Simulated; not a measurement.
Structures of Fe₃P: which is lowest?

Plane-wave DFT with scalar-relativistic PAW potentials, cutoff 420 eV, Γ-centred meshes chosen by cell and gap, Gaussian smearing with energies taken to zero width. Every cell was relaxed (cell and atoms) in a run of its own, within the symmetry of its start. Functional: PBE.

Relaxed structures (starts from databases or built by putting these elements on another compound's sites):
A. Pm-3n, 8 atoms in the computed cell, a = 4.476 Å; sites (symmetry × multiplicity) Fe -4m.2 × 6, P m-3. × 2; start: built
B. Fm-3m, 4 atoms in the computed cell, a = 5.553 Å; sites (symmetry × multiplicity) Fe -43m × 8 + m-3m × 4, P m-3m × 4; start: built
C. P6_3/mmc, 8 atoms in the computed cell, a = 4.939 Å, c = 4.152 Å; sites (symmetry × multiplicity) Fe mm2 × 6, P -6m2 × 2; start: built

Task: Rank them by energy. Could pressure change the order?

Result:
```tsv
structure	group	E − E(lowest) (meV/atom)	V (Å³/atom)	gap on mesh (eV)
B	Fm-3m	0.0	10.70	0.00
A	Pm-3n	5.7	11.21	0.00
C	P6_3/mmc	65	10.96	0.00
```

B is lowest, 6 meV/atom under A. The lowest is also the densest of these, so pressure wouldn't bring one of the others in at first order. Other structures may lie lower than all of these, and vibrations aren't counted.

Only parallel moments were tried here. Magnetic cells started from one order each; another order can shift an energy by tens of meV per atom.

Time and hardware: 3 timed runs behind this (PBE cell relaxation; inputs of 4 to 8 atoms) took 36 s to 11 min of wall time each, on one thread of various Arm Neoverse and Intel Xeon processors. Launch command: `dft run input.yaml --threads 1 --pin off --max-ram 2560MiB --backend cpu --events-out ev --progress --plain --runs-dir out`. The hosts were shared, so the times are rough. The program was a development build.
